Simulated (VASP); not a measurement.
Crystal: PtS.

```
Pt S
1.0
     0.00000    2.89541    2.89541
     2.89541    0.00000    2.89541
     2.89541    2.89541    0.00000
Pt S
1 1
Direct
  0.00000 0.00000 0.00000
  0.25000 0.25000 0.25000
```

The cell comes from a database or a generator and needn't be the stable form of this composition.

Base run:

```yaml
Program: VASP 6.6.1
Functional: r2SCAN
Potentials_or_basis: VASP PAW PBE potentials, release 64 (Pt, S)
Cutoff: 520 eV
k_mesh: 6 × 6 × 6
Occupations: gaussian, width 0.05 eV
Spin: collinear spin, ferromagnetic start
Starting_moments: "[0.5, 0.0] μB"
Hubbard_terms: Pt d U = 8 eV
```

Its results: band gap on the k mesh none (metal or under the smearing width); pressure -18.8 GPa; net moment 0.37 μB per cell.

Q: The run is repeated on the same cell with these changes: hubbard terms from Pt d U = 8 eV to none. What comes out?

A: Band gap on the k mesh none (metal or under the smearing width); pressure -16.3 GPa; net moment 0.00 μB per cell.

Caveats: the PAW data sets were made with another functional, which shifts forces and pressure a little (some runs); so large a pressure means that the cell lies far from this level's equilibrium, or that cutoff or potentials fall short (some runs); the potentials were made for another functional, which shifts forces and pressure (some runs).

Wall-clock times with 2 atoms in the input: r2SCAN single point, 80 s; r2SCAN+U single point, 2 min. They ran on one MPI rank of Intel Xeon Platinum 8559C (Emerald Rapids). Launch command: `mpirun -np 1 vasp_std > vasp.out`. Each time covers all that its run computed. The hosts were shared, so the times are rough.
